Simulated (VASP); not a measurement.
# MgZnO2 in VASP: one cell, several levels of theory

What does VASP give for an ordered 4-atom cell of MgZnO2 on the rocksalt lattice, under +1.4 % shear in the xy plane, the cell held fixed? Runs: PBE, r2SCAN. The results are then set beside those of the unnamed code for the same cell. This is a trial cell built on a prototype, not taken from a measured structure, and it needn't be the compound's ground state.

The runs shown are made with VASP 6.6.1. PAW datasets, plane waves. Spin-unpolarised throughout. Whether this structure exists isn't addressed.

### 1 The system as given

The cell comes from an earlier relaxation with r2SCAN in another program, then strained, with the atoms relaxed again.

It is orthorhombic, Cmmm (No. 65); a = 4.213 Å, b = 4.271 Å, c = 4.234 Å in the conventional setting, 9.52 Å³ an atom. Mg has 6 O at 2.11–2.14 Å; O has 4 Zn at 2.11–2.14 Å and 2 Mg at 2.12 Å; Zn has 6 O at 2.11–2.14 Å; O has 4 Mg at 2.11–2.14 Å and 2 Zn at 2.12 Å.

As a file:

```
CELL_PARAMETERS angstrom
2.99931 0.02055 0.00000
0.02055 2.99931 0.00000
0.00000 0.00000 4.23405
ATOMIC_POSITIONS crystal
Mg 0.00000 0.00000 0.00000
O 0.00000 0.00000 0.50000
Zn 0.50000 0.50000 0.50000
O 0.50000 0.50000 0.00000
```

### 2 PBE

INCAR

```
ENCUT = 520.000000
SIGMA = 0.020000
EDIFF = 1.00e-07
GGA = PE
PREC = Accurate
IBRION = -1
ISIF = 2
ISMEAR = -1
NBANDS = 21
NELM = 120
NSW = 0
LASPH = .TRUE.
LCHARG = .FALSE.
LWAVE = .FALSE.
LREAL = .FALSE.
```

KPOINTS

```
KPOINTS created by Atomic Simulation Environment
0
Gamma
8 8 6
0 0 0
```

KPOINTS_OPT

```
special points
6
Reciprocal
0.0000000000 0.0000000000 0.0000000000 1
0.0000000000 0.5000000000 0.0000000000 1
0.5000000000 0.5000000000 0.0000000000 1
0.0000000000 0.0000000000 0.5000000000 1
0.0000000000 0.5000000000 0.5000000000 1
0.5000000000 0.5000000000 0.5000000000 1
```

POSCAR

```
Mg O  Zn
 1.0000000000000000
     2.9993138445000000    0.0205452998000000    0.0000000000000000
     0.0205452998000000    2.9993138445000000    0.0000000000000000
     0.0000000000000000    0.0000000000000000    4.2340485834999999
 Mg  O   Zn
   1   2   1
Cartesian
  0.0000000000000000  0.0000000000000000  0.0000000000000000
  0.0000000000000000  0.0000000000000000  2.1170242917500004
  1.5099295721500003  1.5099295721500003  0.0000000000000000
  1.5099295721500003  1.5099295721500003  2.1170242917500004
```

Potentials: the recommended PBE PAW datasets, 26 valence electrons in the neutral cell.

Launch:

```bash
$ mpirun -np 1 vasp_std
```

Printed to the terminal (iteration lines stand in OSZICAR):

```text
POSCAR found type information on POSCAR MgO Zn
 POSCAR found :  3 types and       4 ions
 LDA part: xc-table for (Slater+PW92), standard interpolation
 POSCAR, INCAR and KPOINTS ok, starting setup
 FFT: planning ... GRIDC
 FFT: planning ... GRID_SOFT
 FFT: planning ... GRID
 WAVECAR not read
 entering main loop
 Start KPOINTS_OPT (optional k-point list driver)
k-point batch [1-6\6]
```

OSZICAR:

```text
N       E                     dE             d eps       ncg     rms          rms(c)
DAV:   1     0.189780244103E+03    0.18978E+03   -0.13515E+04  3608   0.157E+03
DAV:   2    -0.663103253302E+01   -0.19641E+03   -0.18334E+03  3738   0.356E+02
DAV:   3    -0.235091349414E+02   -0.16878E+02   -0.16733E+02  4107   0.104E+02
DAV:   4    -0.237277187789E+02   -0.21858E+00   -0.21846E+00  3874   0.119E+01
DAV:   5    -0.237290504875E+02   -0.13317E-02   -0.13317E-02  3995   0.990E-01    0.120E+01
DAV:   6    -0.204752878057E+02    0.32538E+01   -0.72963E+00  5143   0.592E+01    0.715E+00
DAV:   7    -0.205610351590E+02   -0.85747E-01   -0.16699E+00  3721   0.131E+01    0.424E+00
DAV:   8    -0.205446594498E+02    0.16376E-01   -0.23494E-01  3743   0.418E+00    0.954E-01
DAV:   9    -0.205280648705E+02    0.16595E-01   -0.39801E-02  4718   0.345E+00    0.174E-01
DAV:  10    -0.205285779920E+02   -0.51312E-03   -0.88411E-03  3618   0.718E-01    0.651E-02
DAV:  11    -0.205286839509E+02   -0.10596E-03   -0.19576E-04  3817   0.217E-01    0.112E-02
DAV:  12    -0.205286901074E+02   -0.61564E-05   -0.19897E-05  4648   0.965E-02    0.697E-03
DAV:  13    -0.205286899492E+02    0.15819E-06   -0.36802E-06  4468   0.324E-02    0.268E-03
DAV:  14    -0.205286899005E+02    0.48703E-07   -0.42864E-07  3748   0.558E-03
   1 F= -.20528690E+02 E0= -.20528690E+02  d E =-.462148E-12
       N       E                     dE             ncg
DAV:   1     0.454703087027E+04   -0.40289E+04      252
DAV:   2     0.337776496723E+04   -0.11693E+04      267
DAV:   3     0.327548257302E+04   -0.10228E+03      287
DAV:   4     0.327413046259E+04   -0.13521E+01      277
DAV:   5     0.327412232451E+04   -0.81381E-02      292
DAV:   6     0.327412223037E+04   -0.94136E-04      275
DAV:   7     0.327412222913E+04   -0.12402E-05      297
DAV:   8     0.327412222911E+04   -0.20230E-07      229
```

The lines after F= are the extra pass for the points of KPOINTS_OPT, at fixed density; their E is not a total energy.

Parts of OUTCAR:

```text
k-points           NKPTS =     84   k-points in BZ     NKDIM =     84   number of bands    NBANDS=     21

   NELECT =      26.0000    total number of electrons

   dimension x,y,z NGX =    24 NGY =   24 NGZ =   32
   dimension x,y,z NGXF=    48 NGYF=   48 NGZF=   64

  energy-cutoff  :      520.00
  volume of cell :       38.09
      direct lattice vectors                 reciprocal lattice vectors
     2.999313845  0.020545300  0.000000000     0.333425235 -0.002283963  0.000000000
     0.020545300  2.999313845  0.000000000    -0.002283963  0.333425235  0.000000000
     0.000000000  0.000000000  4.234048583     0.000000000  0.000000000  0.236180568

 k-points in reciprocal lattice and weights: KPOINTS created by Atomic Simulation Env
   0.00000000  0.00000000  0.00000000       0.003
   0.12500000 -0.00000000  0.00000000       0.010
   0.25000000 -0.00000000  0.00000000       0.010
   0.37500000 -0.00000000  0.00000000       0.010
   0.50000000 -0.00000000  0.00000000       0.005
   0.12500000  0.12500000  0.00000000       0.005
   0.25000000  0.12500000  0.00000000       0.010
   0.37500000  0.12500000  0.00000000       0.010
[... 76 more k-points ...]

 E-fermi :   4.1192

 k-point     1 :       0.0000    0.0000    0.0000
  band No.  band energies     occupation
      1     -14.9877      2.00000
      2     -13.4377      2.00000
      3      -1.8840      2.00000
      4      -1.6297      2.00000
      5      -1.1168      2.00000
      6      -1.1157      2.00000
      7      -1.0553      2.00000
      8      -0.8056      2.00000
      9       0.8197      2.00000
     10       0.9341      2.00000
     11       2.3072      2.00000
     12       2.3082      2.00000
     13       2.3538      2.00000
     14       5.2713      0.00000
     15      10.6248      0.00000
     16      12.9221      0.00000
     17      14.8826      0.00000
     18      19.7110      0.00000
     19      19.7836      0.00000
     20      19.8130      0.00000
     21      20.0768      0.00000

 k-point     2 :       0.1250   -0.0000    0.0000
  band No.  band energies     occupation
      1     -14.8730      2.00000
      2     -13.4187      2.00000
      3      -1.8900      2.00000
      4      -1.7055      2.00000
      5      -1.3217      2.00000
      6      -1.1111      2.00000
      7      -0.9976      2.00000
      8      -0.9248      2.00000
      9       0.5880      2.00000
     10       1.1642      2.00000
     11       1.6295      2.00000
     12       2.2313      2.00000
     13       2.4357      2.00000
     14       6.1318      0.00000
     15      11.0815      0.00000
     16      13.1497      0.00000
     17      14.7571      0.00000
     18      18.0705      0.00000
     19      18.9371      0.00000
     20      19.6230      0.00000
     21      19.9758      0.00000

 k-point     3 :       0.2500   -0.0000    0.0000
  band No.  band energies     occupation
      1     -14.5583      2.00000
      2     -13.4000      2.00000
      3      -2.2021      2.00000
      4      -1.9077      2.00000
      5      -1.7774      2.00000
      6      -1.0987      2.00000
      7      -1.0121      2.00000
      8      -0.6611      2.00000
      9       0.0999      2.00000
     10       0.6289      2.00000
     11       1.5586      2.00000
     12       1.9930      2.00000
     13       2.7998      2.00000
     14       7.6885      0.00000
     15      12.0599      0.00000
     16      13.2772      0.00000
     17      14.3868      0.00000
     18      16.3461      0.00000
     19      17.9066      0.00000
     20      18.7783      0.00000
     21      20.6076      0.00000

 k-point     4 :       0.3750   -0.0000    0.0000
  band No.  band energies     occupation
      1     -14.1334      2.00000
      2     -13.4753      2.00000
      3      -2.8826      2.00000
      4      -2.1130      2.00000
      5      -1.9278      2.00000
      6      -1.0863      2.00000
      7      -0.9366      2.00000
      8      -0.6288      2.00000
      9      -0.1998      2.00000
     10       0.3382      2.00000
     11       1.6230      2.00000
     12       1.7442      2.00000
     13       3.2825      2.00000
     14       9.3030      0.00000
     15      12.2902      0.00000
     16      13.3600      0.00000
     17      13.8978      0.00000
     18      15.4517      0.00000
     19      16.6752      0.00000
     20      17.8682      0.00000
     21      20.2116      0.00000

[... the tables of k-points 5 to 84 left out ...]

  Total        1.6761184      1.6761184      1.6600989     -0.2731871      0.0000000      0.0000000
  in kB       70.5076120     70.5076120     69.8337334    -11.4918900      0.0000000      0.0000000
  external PRESSURE =      70.2829858 kB  Pullay stress =       0.0000000 kB

 POSITION                                       TOTAL-FORCE (eV/Angst)
 -----------------------------------------------------------------------------------
      0.00000      0.00000      0.00000        -0.000000      0.000000      0.000000
      0.00000      0.00000      2.11702        -0.000000      0.000000      0.000000
      1.50993      1.50993      0.00000         0.000000      0.000000      0.000000
      1.50993      1.50993      2.11702         0.000000      0.000000      0.000000
 -----------------------------------------------------------------------------------
    total drift:                                0.000000     -0.000000     -0.000000

  FREE ENERGIE OF THE ION-ELECTRON SYSTEM (eV)
  ---------------------------------------------------
  free  energy   TOTEN  =       -20.5286899005 eV

  energy  without entropy=      -20.5286899005  energy(sigma->0) =      -20.52868990
```

Hardware: 1 MPI rank of Intel Xeon Platinum 8488C, shared host.

The levels at the points of KPOINTS_OPT are read from vasprun.xml.

Near the gap, in eV above the top of the last filled band v; c is the band after it:

| point | v−1 | v | c | c+1 |
| --- | --- | --- | --- | --- |
| Γ | -1.34 | -1.30 | 1.62 | 6.97 |
| X | -1.86 | -0.15 | 7.20 | 7.25 |
| M | -2.71 | -2.58 | 4.21 | 8.71 |
| Z | -1.65 | -1.60 | 5.05 | 6.56 |
| R | -0.16 | 0.00 | 5.72 | 6.17 |
| A | -2.99 | -2.20 | 7.00 | 9.73 |

Gap with PBE: 1.62 eV, valence top at R, conduction bottom at Γ. Least direct gap: 2.92 eV. The pressure is 7.03 GPa; the forces vanish within 0.01 eV/Å.

(Continued in part 2 of 2.)

Wall times with 4 atoms in the input: PBE single point, 43 s; r2SCAN single point, 3.2 min. They ran on one MPI rank of Intel Xeon Platinum 8488C. Each time covers all that its run computed. The machines were shared, so the times are rough.
